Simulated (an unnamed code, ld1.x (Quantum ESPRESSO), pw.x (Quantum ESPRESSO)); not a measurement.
Equation-of-state test of one PAW potential (Sc)

Sc (Z = 21), PAW, made with ld1.x (Quantum ESPRESSO) 7.5 (PBE, scalar-relativistic). Core [Ne], reference 3s2 3p6 3d1 4s2 4p0. Waves: 3s (bound): rcut 1.55, rcutus 1.80 bohr; 4s (bound): rcut 1.55, rcutus 1.80 bohr; 3p (bound): rcut 1.75, rcutus 2.05 bohr; 4p (bound, empty): rcut 1.75, rcutus 2.05 bohr; 3d (bound): rcut 2.55, rcutus 3.05 bohr; 3d channel at 2.55 Ry: rcut 2.55, rcutus 3.05 bohr. Local part: all-electron potential smoothed inside 2.25 bohr (lloc = -1). Core correction: Bessel-smoothed model core inside 1.45 bohr. Augmentation charge: BESSEL, radius 1.20 bohr.

Atomic tests: cutoffs needed: 25 Ry and 35 Ry (the cutoffs (Ry, on a coarse ladder) from which the occupation-weighted sum of valence levels, in a spherical-Bessel basis at the reference potential, stays within 10 and 1 mRy of its value at 400 Ry); ghost test: no extra level below or beside the all-electron valence levels (s, p, d, f tested) (spherical-Bessel basis up to 400 Ry, 20 bohr box); largest excitation error: +88 meV (all-electron minus pseudo) for 3s2 3p6 3d0 4s2 4p0, out of 7 test configurations.

Crystal test: fcc Sc in pw.x 7.5, no spin, 12³ k-points, Fermi–Dirac smearing 0.01 Ry, cutoffs 45/360 Ry. The reference is all-electron LAPW (unnamed code) with the same functional, mesh and smearing; V0 and B0 come from Birch–Murnaghan fits to the pressures at five volumes. Errors are pseudo minus all-electron; Δ is the rms difference of the E(V) curves that follow from these fits, minima aligned, over ±6 % about the mean V0. Mesh and smearing are coarse, so the numbers serve the comparison and aren't converged zero-temperature values; the lattice is a test structure that the element need not adopt.

```tsv
V (Å³/atom)	P all-electron (GPa)	P pseudo (GPa)
23.612	2.83	4.51
24.234	1.35	2.90
24.855	0.01	1.44
25.476	-1.19	0.12
26.098	-2.28	-1.07
```

All-electron: a0 = 4.633 Å (V0 = 24.86 Å³/atom), B0 = 50.8 GPa.

Pseudopotential: mean pressure error (GPa): +1.44; a0 (Å): 4.675; a0 error (%): +0.90; B0 error (%): +0.5; Δ (meV/atom): 7.5. This is a poor potential for the solid.

Question: At the middle volume, how do free energy and pressure move when the wave cutoff is lowered (ecutrho held at 360 Ry)?

Answer:

```
cutoff (Ry)  shift of F (meV/atom)  shift of P (GPa)
         20                 +581.7             -5.22
         27                 +113.3             -3.69
         36                   +4.6             +0.10
```

The run at the middle volume (72 k-points, 12 iterations) took about 23 s on one core of a shared host (Intel(R) Xeon(R) Platinum 8488C, 192 threads, 1488 GiB, load 130).
